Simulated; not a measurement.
## Settings compared: MnO₂

Launch command:

```bash
dft run input.yaml --threads 1 --pin off --max-ram 2560MiB --backend cpu --events-out ev --progress --plain --runs-dir out
```

The input file (plane waves):

```yaml
crystal:
  lattice:
    - [4.52045205, 0.0, 0.0]
    - [0.0, 4.52045205, 0.0]
    - [0.0, 0.0, 2.97152674]
  atoms:
    - { symbol: Mn, position: [0.0, 0.0, 0.0], spin: 2.5 }
    - { symbol: Mn, position: [0.5, 0.5, 0.5], spin: -2.5 }
    - { symbol: O, position: [0.304, 0.304, 0.0] }
    - { symbol: O, position: [0.696, 0.696, 0.0] }
    - { symbol: O, position: [0.804, 0.196, 0.5] }
    - { symbol: O, position: [0.196, 0.804, 0.5] }
kpoints:
  mp_grid: { grid: [4, 4, 6], shift: [0, 0, 0] }
magnetization:
  spin_polarized: true
scf:
  occupations: { method: fermi_dirac }
hamiltonian:
  pseudopotentials: { kind: paw }
  xc: pbe
  hubbard:
    projectors: all-electron-ortho-atomic
    sites: [{ species: Mn, l: d, u_eff: 1.66 }]
basis:
  ecutwfc: 420
output:
  forces: true
  stress: true
  eigenvalues: true
```

Origin of the cell: a known structure type with other elements, at an estimated volume, so it need not be a known compound.

The smearing width isn't typed, so it takes its default of 0.1 eV.

Output of this run (shortened):

```
Mn: projections on atomic orbitals take those of the free atom [Ne] 3s2 3p6 3d5 4s2, of charge +0.00 (hamiltonian.pseudopotentials.projection_atoms); the dataset's partial waves leave at most […]
O: projections on atomic orbitals take those of the free atom [He] 2s2 2p4, of charge +0.00 (hamiltonian.pseudopotentials.projection_atoms); the dataset's partial waves leave at most 1.9e-8 o […]
Pseudopotentials: kind: paw
Pseudopotential: Mn, paw, valence charge 15, recommended cutoff 420 eV (normal), Mn.paw
Pseudopotential: O, paw, valence charge 6, recommended cutoff 420 eV (normal), O.paw
Functional definition: PBE
  exchange = pbe_x(kappa = kappa, mu = beta*pi^2/3)
  correlation = pbe_c(beta = beta)
Crystal: 6 atoms, lattice volume = 60.722 Å³
Basis set: ecut = 420 eV, 1185 PW (Γ), exchange–correlation on 64×64×40 points (8 copies of the dense FFT grid, shifted against one another)
Bands: 36, of which v1, the nominal top of the filled ones, is band 27 counted from 1 (26 counted from 0)
Symmetry: 8 space group operations
[… 9 lines left out …]
Starting moments: Σ|m| = 5 μB on 2 of 6 sites
Starting magnetic order: altermagnet, d-wave, planar spin-momentum locking; spin-degenerate planes through Γ normal to [0 1 0], [1 0 0] of the run's lattice
Functional: x = pbe(κ = 0.804, μ = 0.219515), c = pbe(β = 0.066725)
SCF iter   1: F=—  HF=-10068.489528 eV  Δρ=1.98e-1  dr2=9.13e1  dr2_m=8.08e-1  M=-0.000 μB ∫|m|=3.697 μB
SCF iter   2: F=—  HF=-10067.190464 eV  Δρ=1.26e-1  dr2=2.53e1  dr2_m=1.37e0  M=-0.000 μB ∫|m|=5.882 μB
SCF iter   3: F=—  HF=-10064.511295 eV  Δρ=5.93e-2  dr2=6.22e0  dr2_m=4.63e-2  M=-0.000 μB ∫|m|=6.098 μB
SCF iter   4: F=—  HF=-10064.740313 eV  Δρ=3.78e-2  dr2=2.93e0  dr2_m=3.68e-2  M=-0.000 μB ∫|m|=5.953 μB  defer=6
SCF iter   5: F=—  HF=-10064.848460 eV  Δρ=1.98e-2  dr2=8.27e-1  dr2_m=1.07e-2  M=-0.000 μB ∫|m|=6.109 μB
[… 4 lines left out …]
SCF iter  10: F=—  HF=-10065.073110 eV  Δρ=1.06e-3  dr2=2.19e-3  dr2_m=1.48e-5  M=-0.000 μB ∫|m|=6.125 μB  defer=6  recentre
SCF iter  11: F=—  HF=-10065.072853 eV  Δρ=9.71e-5  dr2=7.24e-6  dr2_m=1.71e-6  M=-0.000 μB ∫|m|=6.126 μB  defer=6
SCF iter  12: F=—  HF=-10065.072860 eV  Δρ=2.70e-5  dr2=9.60e-7  dr2_m=1.29e-7  M=0.000 μB ∫|m|=6.126 μB  defer=6
SCF iter  13: F=—  HF=-10065.072860 eV  Δρ=1.60e-5  dr2=2.42e-7  dr2_m=4.63e-8  M=-0.000 μB ∫|m|=6.125 μB  defer=6
SCF iter  14: F=-10065.072860 eV  HF=-10065.072860 eV  Δρ=3.43e-6  dr2=1.46e-8  dr2_m=9.24e-10  M=0.000 μB ∫|m|=6.125 μB
SCF 1 converged in 14 iterations: F = -10065.072860 eV  dr2 = 1.46e-8
SCF converged after 14 iterations
Magnetization: 0.0000 μB (27.0000 up, 27.0000 down)
Absolute magnetization: 6.1434 μB (∫|ρ↑−ρ↓|, with the PAW one-centre terms)
Spin contamination: 2.9910 ħ² per cell (⟨S²⟩ above its minimum at these occupations)
Per-site moments (μB) at R_I (Å): [(2.519453, 0.801668), (-2.519452, 0.801668), (-0.018535, 0.801668), (-0.018535, 0.801668), (0.018538, 0.801668), (0.018538, 0.801668)]
Free energy (F): -10065.072860 eV
Harris-Foulkes:  -10065.072860 eV  (|F-HF|=9.00e-9)
Internal energy: -10065.055403 eV  (E = F + TS)
E sigma→0 (E₀):  -10065.064132 eV
Entropy (-TS):   -0.017457 eV (-2.910 meV/atom)
Fermi energy:    9.245201 eV
--- Per-component energies (eV) ---
  E_band       = -658.889306
  E_kinetic    = 1288.189983
  E_local      = -5658.956289  (includes V_loc(G=0)·N_el)
  E_nonlocal   = 665.536646
  E_hartree    = 2215.221470
  E_xc         = -517.869201
  E_vxc        = -661.467839  (∫ρ·V_xc dr)
  E_hubbard    = 2.248759  (on-site DFT+U / exact-exchange correction)
  E_vhub       = -3.857225  (the Hubbard potential's part of the band-sum identity)
  E_paw        = -3220.772166  (= ΣΔE_a)
  E_vpaw       = -718.783509  (= ΣTr[D̂ρ^β])
  E_aug_tail   = 0.009680  (compensation charges beyond the density's cutoff)
  E_ewald      = -4838.664284
  E_smearing   = -0.017457  (= −TS)
[… 5 lines left out …]
  atom   3  O      0.296166     0.296166     0.000000
  atom   4  O     -0.296166    -0.296166     0.000000
  atom   5  O      0.296151    -0.296151     0.000000
  atom   6  O     -0.296151     0.296151     0.000000
  max |Σ_I F_I| component: 1.11e-16 eV/Å
--- Stress (GPa, compression-positive) ---
      -12.092639      -0.000182       0.000000
       -0.000182     -12.092639       0.000000
        0.000000       0.000000     -16.389665
  P = ⅓ Tr σ = -13.5250 GPa (-135.250 kbar)
Occupation matrices written to <dir>
```

The same input was run again with these changes:

1. `scf.lower_state_search` default → standard
2. `scf.occupations.method` fermi_dirac → cold; `scf.occupations.width` default → 0.001; `basis.ecutrho_ratio` default → 6
3. `kpoints.mp_grid.grid` [4, 4, 6] → [6, 6, 9]; `scf.eigensolver.kind` default → davidson; `basis.ecutwfc` 420 → "350 eV"

```
 run        end  SCF iterations  P (GPa)  max force component (eV/Å)  moment (μB)  ΔE(σ→0) (meV/atom)
base  converged              14   -13.52                       0.296         0.00                   0
   1  converged              14   -13.52                       0.296         0.00                0.00
   2  converged              15   -13.66                       0.293         0.00               -0.44
   3  converged              16   -13.48                       0.304         0.00               65.18
```

Energies are compared only where functional, datasets, charge and starting cell are the same.

Not properties of the system: run 3 (too coarse or loose: `basis.ecutwfc` = "350 eV").

Caveats of the base run: one start, so the magnetic state may not be the lowest; the k mesh is coarse if the cell is a metal.

Run 3: the cutoff lies below the datasets' advice.

The base run ran for 16 s of wall time on 1 CPU thread(s) of a shared host, from the program's own first density.
